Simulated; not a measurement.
Free-standing sheet of GdSeBr:

```
Gd Se Br
1.0
     4.16176    0.00000    0.00000
    -2.08088    3.60419    0.00000
     0.00000    0.00000   32.00000
Gd Se Br
1 1 1
Direct
  0.00000 0.00000 0.50451
  0.33333 0.66667 0.54805
  0.66667 0.33333 0.44744
```

Theory: DFT PBE+U+D3(BJ), scalar-relativistic, plane waves, PAW. Cutoff 420 eV; k points 6×6×1 on the computed 3-atom cell (Γ-centred); Gaussian smearing, width 0.02 eV; U_eff Gd 6.00 eV on the f shells (Löwdin-orthogonalised atomic orbitals); collinear spin with starting moments 7.7 0.0 0.0 μB. No periodic images along c.

Without a field its gap is 2.88 eV.

**Question.** An external electric field is applied along +c with the atoms held. How do the gap, the energy and the largest force respond?

**Answer.** 
```
field (V/Å)      gap  ΔE (meV/cell)  largest force (eV/Å)
      -0.20  2.88 eV          -21.6                 0.090
      +0.10  2.88 eV            4.9                 0.047
      +0.20  2.88 eV            5.9                 0.093
      +0.35  2.88 eV           -0.1                 0.161
```

All gaps are read on the mesh alone.

The state reached may not be the lowest one. Spin-orbit coupling is left out, which matters for the bands of heavy elements. The sheet is a generated trial structure of the 1T type, which may not exist.

The energies follow ΔE = −p·F − ½·α·F² with |p| = 0.069 e·Å and α = 0.395 e·Å²/V a cell (5.7 Å³ as a polarisability volume), for clamped atoms.

Wall-clock times with 3 atoms in the input: PBE+U+D3(BJ) cell relaxation, 19 s; PBE+U+D3(BJ) single point (4 runs), 20 to 22 s each. They ran on 4 threads of Arm Neoverse V1. Launch command: `dft run input.yaml --threads 4 --pin off --max-ram 10240MiB --backend cpu --events-out ev --progress --plain --runs-dir out`. Each time covers all that its run computed. The hosts were shared, so the times are rough. The program was a development build.
